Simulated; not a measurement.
# Structure optimisation: rhenium, A15

Method: DFT, PBEsol, plane waves (420 eV) with PAW, scalar-relativistic. The PAW files were generated under PBE, with cores re-solved for the functional.

k-point mesh 5×5×5, Fermi-Dirac smearing 0.1 eV, no spin polarisation. Cell and atoms relax.

Starting structure:

```yaml
crystal:
  lattice:
    - [4.9008704344, 0.0, 0.0]
    - [0.0, 4.9008704344, 0.0]
    - [0.0, 0.0, 4.9008704344]
  atoms:
    - { symbol: Re, position: [0.0, 0.0, 0.0] }
    - { symbol: Re, position: [0.5, 0.5, 0.5] }
    - { symbol: Re, position: [0.25, 0.0, 0.5] }
    - { symbol: Re, position: [0.75, 0.0, 0.5] }
    - { symbol: Re, position: [0.5, 0.25, 0.0] }
    - { symbol: Re, position: [0.5, 0.75, 0.0] }
    - { symbol: Re, position: [0.0, 0.5, 0.25] }
    - { symbol: Re, position: [0.0, 0.5, 0.75] }
hamiltonian:
  xc: pbesol
  pseudopotentials:
    kind: paw
    paw:
      Re: "pseudopotentials/Re.paw"
basis:
  ecutwfc: 420
  fft_grid_basis: typed
kpoints:
  mp_grid: { grid: [5, 5, 5], shift: [0, 0, 0] }
magnetization:
  spin_polarized: false
scf:
  occupations: { method: fermi_dirac, width: 0.1 }
relax:
  max_steps: 60
  f_tol: 0.01
  cell: {}
```

Question: What cell does the relaxation end in?

Answer: Pm-3n with a = 4.908 Å; 14.78 Å³ per atom against 14.71 at the start (0.5 %).

Question: How much energy does the relaxation gain?

Answer: 0.3 meV per atom.

Run time: the PBEsol relaxation behind this (8 atoms in its input) took 5.5 s of wall time on 4 threads of Arm Neoverse V1, with a peak memory of 0.51 GiB. The command was `dft run input.yaml --threads 4 --pin off --max-ram 8192MiB --backend cpu --events-out ev --progress --plain --runs-dir out`. The host was shared, and the program was a development build.
